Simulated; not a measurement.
## CsCl (rocksalt): gap against strain (uniaxial along z, other directions held)

CsCl in the rocksalt structure, relaxed with r2SCAN, then strained (uniaxial along z, other directions held; changes of length per length, axes as in the cell below) with the atoms relaxed again within the symmetry that is left. Space group Fm-3m (No. 225), cubic; a = 7.005 Å in the conventional setting, 42.96 Å³ an atom. Cs has 6 Cl at 3.50 Å; Cl has 6 Cs at 3.50 Å. All values are calculated for a non-magnetic cell, which may be hypothetical.

```xyz
2
Lattice="0.0000 3.5023 3.5023 3.5023 0.0000 3.5023 3.5023 3.5023 0.0000" Properties=species:S:1:pos:R:3 pbc="T T T"
Cs    0.0000    0.0000    0.0000
Cl    3.5023    3.5023    3.5023
```

Gaps are the least over each mesh (PBE 6×6×6, r2SCAN 6×6×6, HSE06 4×4×4 when unstrained) and the special points, which keep their unstrained names; stress is the change from the unstrained cell, compression positive.

```csv
strain (%),"gap, PBE (eV)","gap, r2SCAN (eV)","gap, HSE06 (eV)","edges, HSE06","stress along the strain, r2SCAN (GPa)","energy rise, r2SCAN (meV/atom)"
-3.72,4.927,5.478,6.162,X → Γ,+1.66,7.7
-1.39,4.938,5.495,6.175,X → Γ,+0.52,1.0
0.0,4.925,5.486,6.170,X → Γ,0.00,0.0
+1.12,4.884,5.444,6.126,X → Γ,-0.35,0.5
```

Between zero and the nearest strains the slope of the HSE06 gap against strain is -0.003 eV per percent for negative and -0.039 for positive strain.

Spin-orbit coupling is left out.

The meshes of the hybrids are coarse, so their gaps aren't converged to the digits shown.

Wall-clock times with 2 atoms in the input: PBE single point (4 runs), 0.52 to 2.9 s each; r2SCAN single point (4 runs), 1.3 to 5.7 s each; HSE06 single point (4 runs), 16 to 49 s each. They ran on 2 to 4 threads of Arm Neoverse V2 (where recorded). Launch command of the longest: `dft run input.yaml --threads 4 --pin off --max-ram 3686MiB --backend cpu --events-out ev --progress --plain --runs-dir out`. Each time covers all that its run computed. Some hosts were shared, and the program was a development build.
